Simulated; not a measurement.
Level of theory: DFT PBE, scalar-relativistic, plane waves, PAW. Cutoff 420 eV, Γ-centred meshes of about 0.25 Å⁻¹ or finer for metals and 0.3 Å⁻¹ for insulators (2π included), Gaussian smearing. No spin polarisation.

All energies are static (0 K, no zero-point motion).

Compare these two cells of La₅N, each relaxed at this level.

A.

Space group P-3m1 (No. 164). a = 3.734 Å, b = 3.734 Å, c = 31.097 Å, α = 90.00°, β = 90.00°, γ = 120.00°
| atom | site | symmetry | x | y | z |
| --- | --- | --- | --- | --- | --- |
| La | 1a | -3m. | 0.0000 | 0.0000 | 0.0000 |
| La | 2d | 3m. | 0.6667 | 0.3333 | 0.9064 |
| La | 2c | 3m. | 0.0000 | 0.0000 | 0.6956 |
| La | 2d | 3m. | 0.6667 | 0.3333 | 0.5964 |
| La | 1b | -3m. | 0.0000 | 0.0000 | 0.5000 |
| La | 2d | 3m. | 0.6667 | 0.3333 | 0.2105 |
| N | 2d | 3m. | 0.6667 | 0.3333 | 0.0534 |

B.

Space group I4/mmm (No. 139). a = 3.809 Å, b = 3.809 Å, c = 25.804 Å, α = 90.00°, β = 90.00°, γ = 90.00°
```
atom  site  symmetry       x       y       z
  La    4e       4mm  0.5000  0.5000  0.0928
  La    2a     4/mmm  0.0000  0.0000  0.0000
  La    4e       4mm  0.0000  0.0000  0.2021
   N    2b     4/mmm  0.5000  0.5000  0.0000
```

Question: Which would you expect to be lower, and how large is the difference?

Answer: A is lower, by 20 meV/atom. A has space group P-3m1 (No. 164), 31.3 Å³/atom and no gap on its mesh; B has space group I4/mmm (No. 139), 31.2 Å³/atom and no gap. Counting La atoms around N (those within 1.25 times the shortest such distance or 1.15 times the sum of covalent radii; a plus sign parts nearer from farther groups), A has N 3+3 and B has N 2+4. In A, La on a site of symmetry -3m is surrounded by 6 N at 2.72 Å and 12 La at 3.62–3.73 Å; La on a site of symmetry 3m has 3 N at 2.49 Å, 9 La at 3.62–3.73 Å and 3 La at 4.22 Å; N is surrounded by 3 La at 2.49 Å and 3 La at 2.72 Å; 4 more sites not described. In B, around La on a site of symmetry 4mm lie 1 N at 2.39 Å and 12 La at 3.60–3.90 Å; La on a site of symmetry 4/mmm has 4 N at 2.69 Å and 12 La at 3.60–3.81 Å; around N lie 2 La at 2.39 Å and 4 La at 2.69 Å; 1 more site not described. Both come from trial cells of a structure search.

The k mesh leaves some 4 meV/atom of noise in the energy of each metallic cell. A magnetic state wasn't ruled out in cells without spin, among them I4/mmm. With atoms moved at random, A came back. B had no clear such test and can be a saddle point.

Of two of the runs behind this (PBE cell relaxation; inputs of 6 to 12 atoms), the shorter needed 6.4 min of wall time and the longer 9.8 min, on one thread of Intel Xeon Platinum 8259CL (Skylake/Cascade Lake). Launch command: `dft run input.yaml --threads 1 --pin off --max-ram 2560MiB --backend cpu --events-out ev --progress --plain --runs-dir out`. The hosts were shared with other jobs. The program was a development build.
